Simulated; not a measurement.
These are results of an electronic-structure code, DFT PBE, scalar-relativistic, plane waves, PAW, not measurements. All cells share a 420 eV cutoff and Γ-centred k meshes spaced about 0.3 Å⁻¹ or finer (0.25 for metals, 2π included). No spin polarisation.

Relaxed structures of Si₃As₂, with energies over the first row. Coordination counts As atoms around Si (those within 1.25 times the shortest such distance or 1.15 times the sum of covalent radii, 1.27 where that leaves under three; a plus sign parts nearer from farther groups; the shortest distance is added where it exceeds 1.18 times the sum of covalent radii; a slash parts the counts of unlike sites).

| # | form | sites | V (Å³/atom) | coordination | ΔE (meV/atom) |
| --- | --- | --- | --- | --- | --- |
| 1 | P-3m1 | Si 2d, 2d, 2c; As 2c, 2d | 24.7 | Si 3/3+3 from 4.1 Å | 0 |
| 2 | R-3m | Si 6c, 3a; As 6c | 18.3 | Si 3/6 from 3.6 Å | 266 |

A further structure, relaxed alike:

```yaml
crystal:
  lattice:
    - [3.76374, 0.00000, 0.00000]
    - [-1.88187, 3.25949, 0.00000]
    - [0.00000, 0.00000, 19.59628]
  atoms:
    - { symbol: Si, position: [0.00000, 0.00000, 0.06037] }
    - { symbol: Si, position: [0.33333, 0.66667, 0.10273] }
    - { symbol: Si, position: [0.33333, 0.66667, 0.22274] }
    - { symbol: Si, position: [0.00000, 0.00000, 0.93963] }
    - { symbol: Si, position: [0.66667, 0.33333, 0.89727] }
    - { symbol: Si, position: [0.66667, 0.33333, 0.77726] }
    - { symbol: As, position: [0.33333, 0.66667, 0.72228] }
    - { symbol: As, position: [0.66667, 0.33333, 0.27772] }
    - { symbol: As, position: [0.33333, 0.66667, 0.46557] }
    - { symbol: As, position: [0.66667, 0.33333, 0.53443] }
```

**Question.** Where does it fall in the ranking, and at what energy?

**Answer.** It falls between rows 1 and 2, 38 meV/atom above row 1, with space group P-3m1 (No. 164) and 24.0 Å³/atom. Counting As atoms around Si, this cell has Si 3/3 from 4.1 Å/3 from 4.8 Å and row 1 has Si 3/3+3 from 4.1 Å. This cell holds Si–Si nets (shortest 2.33 Å) and As–As nets (shortest 2.56 Å); row 1 holds Si–Si nets (shortest 2.32 Å). Si on its first site has 4 Si at 2.33–2.37 Å; Si on its second site has 4 Si at 2.33–2.35 Å; around Si on its third site lie 1 Si at 2.35 Å and 3 As at 2.43 Å; As on its first site is surrounded by 3 Si at 2.43 Å; 1 more site not described.

Weakly bound directions are ill-defined at this level, which has no dispersion term (P-3m1 at 24.7 Å³/atom, P-3m1 at 24.0 Å³/atom, R-3m), and this can change margins and order among such cells. With atoms moved at random, row 1 and the further cell came back. Row 2 had no clear such test and can be a saddle point.

Wall times, where recorded: PBE cell relaxation (3 runs, 5 to 10 atoms), 87 s to 4.5 min each on one thread; PBE phonon run, 17 min on 3 threads. They ran on Intel Xeon Platinum 8259CL (Skylake/Cascade Lake). Launch command of the longest: `dft run input.yaml --threads 3 --pin off --max-ram 7680MiB --backend cpu --events-out ev --progress --plain --runs-dir out`. The times give a sense of scale, and aren't a controlled comparison. The hosts were shared, and the program was a development build.
